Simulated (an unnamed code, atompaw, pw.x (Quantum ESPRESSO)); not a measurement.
# What a changed setting does to a pw.x run (fcc Si)

Potential: PAW, atompaw 4.2.0.5, LDA (PW92); core [Ne], reference 3s2 3p2; waves: 3s (bound): rc 2.42 bohr; 3s channel at 4.3 Ry: rc 2.42 bohr; 3p (bound): rc 2.42 bohr; 3p channel at 0.45 Ry: rc 2.30 bohr; 3d channel at 0.2 Ry: rc 2.04 bohr; 3d channel at 2.85 Ry: rc 2.04 bohr; local part: bessel scheme, radius 1.92 bohr; core correction: smooth core density matched at 1.98 bohr; augmentation: sinc compensation charge, radius 2.36 bohr; PAW radius 2.42 bohr; waves and projectors: custom rrkj vanderbiltortho.

The reference run (k-mesh 15³, cutoffs 40/400 Ry, Fermi–Dirac 0.01 Ry, mixing_beta 0.4, conv_thr 1e-9, no spin) gives 0.41 GPa at 13.850 Å³/atom, where all-electron LAPW gives 0.45 GPa. This run, with its own iteration cap, changes smearing to fermi, a wrong or extreme entry chosen on purpose.

```
&control
  calculation='scf', prefix='x', pseudo_dir='./', outdir='./tmp', tstress=.true., disk_io='none'
/
&system
  ibrav=0, nat=1, ntyp=1, ecutwfc=40, ecutrho=400, nbnd=9,
  occupations='smearing', smearing='fermi', degauss=0.01
/
&electrons
  conv_thr=1e-09, mixing_beta=0.4, electron_maxstep=70
/
ATOMIC_SPECIES
Si 1.0 Si.UPF
CELL_PARAMETERS angstrom
  0.00000000 1.90607474 1.90607474
  1.90607474 0.00000000 1.90607474
  1.90607474 1.90607474 0.00000000
ATOMIC_POSITIONS crystal
Si 0.0000 0.0000 0.0000
K_POINTS automatic
15 15 15 0 0 0
```

```bash
pw.x < Si.scf.in > Si.scf.out
```

Q: How does the run end?

A: It stops with "set_occupations: smearing fermi unknown".

```
Error in routine  set_occupations (1):
      smearing fermi unknown
```

The run took about 0.5 s on one core of a shared host (AMD EPYC 9R45 96-Core Processor, 96 threads, 376 GiB, load 35).

Quantum ESPRESSO was version 7.5.
